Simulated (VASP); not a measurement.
Runs of VASP 6.6.1 on NdTe. It takes space group F-43m (No. 216, cubic). Conventional cell: a = 6.890 Å, b = 6.890 Å, c = 6.890 Å, α = 90.00°, β = 90.00°, γ = 90.00°. Nd (site symmetry -43m) is surrounded by 4 Te at 2.98 Å. Te (site symmetry -43m) is surrounded by 4 Nd at 2.98 Å. The cell comes from a database or a generator and needn't be the stable form of this composition.

```tsv
level	other keys	gap on the mesh (eV)	pressure (GPa)	moment (μB)	relaxed volume (Å³/atom)
BLYP+D3	-	none	0.0	4.00	47.85
BLYP	-	none	0.0	3.99	(a)
BLYP+D3(BJ)	-	none	0.0	4.00	(b)
BLYP+D4	-	none	0.0	4.00	47.83
BLYP	IBRION = 3; POTIM = 0.2; SMASS = 0.4	none	0.0	3.99	51.63
```

Alike in all rows: task relaxation of cell and atoms; potentials or basis VASP PAW PBE potentials, release 64 (Nd, Te); spin collinear, ferromagnetic start; cell relaxed; k mesh 5 × 5 × 5; cutoff (eV) 600; smearing fermi-dirac 0.05 eV.

Estimate the missing entries.

(a) 51.55; (b) 46.56.

Caveats: the magnetic or orbital state may not be the lowest; the electronic state changed during the relaxation; the PAW data sets were made with another functional, which shifts forces and pressure a little; spin-orbit coupling is left out, which moves the levels of the heavy elements; without U or exact exchange the f levels are misplaced, which can close gaps and shift moments and volumes; the volume moved by over 15 % at a fixed basis, so the end points are rough (some runs); pairwise dispersion overbinds metals, which lowers pressure and volume (some runs).

A k mesh can miss the band edges, and the runs leave out spin-orbit coupling on Nd, Te.

A gap of «none» marks a metal or a gap under the smearing width.

Wall-clock times with 2 atoms in the input: BLYP+D3(BJ) cell relaxation, 5.7 min; BLYP+D3 cell relaxation, 5.8 min; BLYP+D4 cell relaxation, 6.4 min; BLYP cell relaxation (2 runs), 10 to 14 min each. They ran on one MPI rank of Intel Xeon Platinum 8488C (Sapphire Rapids). Launch command: `mpirun -np 1 vasp_std > vasp.out`. Each time covers all that its run computed. The hosts were shared with other jobs, which can slow a run.
